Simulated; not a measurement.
All numbers below come from DFT PBE, scalar-relativistic, plane waves, PAW. Settings: cutoff 420 eV, Γ-centred meshes spaced at most about 0.3 Å⁻¹, and about 0.25 Å⁻¹ or finer for metals (2π included), Gaussian smearing. No spin polarisation.

Temperature and zero-point effects are left out.

Two relaxed structures of Be₂Si:

A.

```yaml
crystal:
  lattice:
    - [0.00000, 2.64188, 2.64188]
    - [2.64188, 0.00000, 2.64188]
    - [2.64188, 2.64188, 0.00000]
  atoms:
    - { symbol: Be, position: [0.75000, 0.75000, 0.75000] }
    - { symbol: Be, position: [0.25000, 0.25000, 0.25000] }
    - { symbol: Si, position: [0.00000, 0.00000, 0.00000] }
```

B.

```yaml
crystal:
  lattice:
    - [3.25058, -1.89237, 0.00000]
    - [3.25058, 1.89237, 0.00000]
    - [-2.22411, 0.00000, 5.92841]
  atoms:
    - { symbol: Be, position: [0.58622, 0.58622, 0.36838] }
    - { symbol: Be, position: [0.17016, 0.17016, 0.87293] }
    - { symbol: Be, position: [0.41378, 0.41378, 0.63162] }
    - { symbol: Be, position: [0.82985, 0.82985, 0.12707] }
    - { symbol: Si, position: [0.21024, 0.21024, 0.24929] }
    - { symbol: Si, position: [0.78976, 0.78976, 0.75070] }
```

Task: Which would you expect to be lower, and how large is the difference?

Result: They are level within the accuracy (6 meV/atom apart, with B the lower in these runs). A has the anti-fluorite type, space group Fm-3m (No. 225), 12.3 Å³/atom and no gap on its mesh; B has space group C2/m (No. 12), 12.2 Å³/atom and no gap. Counting Si atoms around Be (those within 1.25 times the shortest such distance or 1.15 times the sum of covalent radii), A and B both have Be 4. Even the lower one lies +0.23 eV/atom against the reference forms of the elements (uncorrected), so neither is stable at this level. Origin: A, invented, matching a Materials Project cell; B, invented, then shaken at random and relaxed again.

For metals, differences of a few meV/atom aren't resolved. The zero gap of Fm-3m, C2/m may come from the functional, which often closes small gaps. Cells relaxed within their symmetry can be saddle points.
